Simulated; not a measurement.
Crystal: AsO₂, fluorite type, 3 atoms in the cell.

Computed with r²SCAN, all-electron LAPW, point nucleus (development build).

k-mesh 12×12×12 Γ-centred; Fermi–Dirac smearing of 0.1 eV; no spin polarisation.

The fit to the energies gives V₀ = 10.113 Å³/atom (a₀ = 4.951 Å), B₀ = 188 GPa, B₀′ = 4.34.

Task: What pressure does the program print at V = 10.922 Å³/atom, and how far above the lowest computed point (V = 9.977 Å³/atom) does the energy lie?

Result: -12.24 GPa and 31.98 meV/atom. All points:

```csv
V (Å³/atom),a (Å),E − E(min) (meV/atom),P (GPa)
9.662,4.8762,11.72,9.48
9.977,4.9286,0.00,2.63
10.292,4.9800,0.68,-3.17
10.607,5.0303,11.88,-8.08
10.922,5.0796,31.98,-12.24
```

This cubic structure is a model: it isn't the usual form of the substance at ambient conditions, and such phases are metastable or hypothetical.
